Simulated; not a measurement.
Computed with an electronic-structure code, DFT PBE, scalar-relativistic, plane waves, PAW. Settings: cutoff 420 eV, Γ-centred meshes spaced at most about 0.3 Å⁻¹, and about 0.25 Å⁻¹ or finer for metals (2π included), Gaussian smearing. No spin polarisation.

All energies are static (0 K, no zero-point motion).

Compare these two cells of Ca3SiN2, each relaxed at this level.

A.

```
CELL_PARAMETERS angstrom
3.95692 2.28453 4.01904
-3.95692 2.28453 4.01904
0.00000 -4.56905 4.01904
ATOMIC_POSITIONS crystal
Ca 0.00000 0.50000 0.00000
Ca 0.50000 0.00000 0.00000
Ca 0.00000 0.00000 0.50000
Si 0.00000 0.00000 0.00000
N 0.85862 0.85862 0.85862
N 0.14139 0.14139 0.14139
```

B.

```
CELL_PARAMETERS angstrom
-2.40399 2.40399 4.67724
2.40399 -2.40399 4.67724
2.40399 2.40399 -4.67724
ATOMIC_POSITIONS crystal
Ca 0.75000 0.25000 0.50000
Ca 0.25000 0.75000 0.50000
Ca 0.50000 0.50000 0.00000
Si 0.00000 0.00000 0.00000
N 0.50000 0.00000 0.50000
N 0.00000 0.50000 0.50000
```

Problem. Which is lower in energy, and by how much?

Solution. A is lower, by 125 meV/atom. A has space group R-3m (No. 166), 36.3 Å³/atom and no gap on its mesh; B has space group I4/mmm (No. 139), 18.0 Å³/atom and no gap. Counting N atoms around Ca and Si (those within 1.25 times the shortest such distance or 1.15 times the sum of covalent radii, 1.27 where that leaves under three; the shortest distance is added where it exceeds 1.18 times the sum of covalent radii; a slash parts the counts of unlike sites), A has Ca 2, Si 2 and B has Ca 2/4, Si 4 from 2.4 Å. The lower one is the more open, so pressure narrows the difference. In A, Ca has 2 N at 2.30 Å and 2 Si at 3.04 Å; Si is surrounded by 2 N at 1.70 Å and 6 Ca at 3.04 Å; N has 1 Si at 1.70 Å and 3 Ca at 2.30 Å. In B, around Ca on a site of symmetry -4m2 lie 2 N at 2.34 Å; Si is surrounded by 4 N at 2.40 Å; N has 4 Ca at 2.34–2.40 Å and 2 Si at 2.40 Å; 1 more site not described. Both come from invented guesses. The lowest form computed isn't among them: it has space group P6/mmm (No. 191), 18.7 Å³/atom and lies 25 meV/atom below the best shown.

A magnetic state wasn't ruled out in cells without spin, among them R-3m, I4/mmm. Cells relaxed within their symmetry can be saddle points. Some structure types and database cells were kept out of the candidates from the start, so a known form may be missing.
